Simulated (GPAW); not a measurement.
The system is AlCl.

```
CELL_PARAMETERS angstrom
0.00000 2.84863 2.84863
2.84863 0.00000 2.84863
2.84863 2.84863 0.00000
ATOMIC_POSITIONS crystal
Al 0.50000 0.50000 0.50000
Cl 0.00000 0.00000 0.00000
```

The cell was built by a generator and needn't be a form met in nature.

```yaml
Program: GPAW 26.7.0
Task: relaxation of cell and atoms
Functional: PBE
Potentials_or_basis: GPAW PAW data sets (gpaw-data 1.2.1)
Cutoff: 600 eV
Basis: pw
k_mesh: 8 × 8 × 8
Occupations: fermi-dirac, width 0.05 eV
Spin: no spin polarisation
```

At the start: pressure 5.6 GPa; volume 23.12 Å³/atom.

Question: Where does the relaxation end?

Answer: Over 4 steps the energy falls by 79.6 meV/atom and the volume is 28.13 Å³/atom (+21.7 %); space group Fm-3m (No. 225, to 0.05 Å).

Step by step:
| step | energy change (eV) | largest force (eV/Å) | pressure (GPa) | volume (Å³) |
| --- | --- | --- | --- | --- |
| 1 | 0.0000 | 0.0000 | 5.64 | 46.23 |
| 2 | -0.0273 | 0.0000 | 4.97 | 47.05 |
| 3 | -0.1548 | 0.0000 | 0.69 | 54.66 |
| 4 | -0.1592 | 0.0000 | 0.05 | 56.27 |

Final structure:
```yaml
crystal:
  lattice:
    - [0.00000, 3.04146, 3.04146]
    - [3.04146, 0.00000, 3.04146]
    - [3.04146, 3.04146, 0.00000]
  atoms:
    - { symbol: Al, position: [0.50000, 0.50000, 0.50000] }
    - { symbol: Cl, position: [0.00000, 0.00000, 0.00000] }
```

Caveat: the real-space grid changes only in steps as the cell moves; the volume moved by over 15 % at a fixed basis, so the end points are rough.

The PBE cell relaxation behind this (2 atoms in its input) took 51 s of wall time on one thread of Arm Neoverse V1. The host was shared with other jobs.
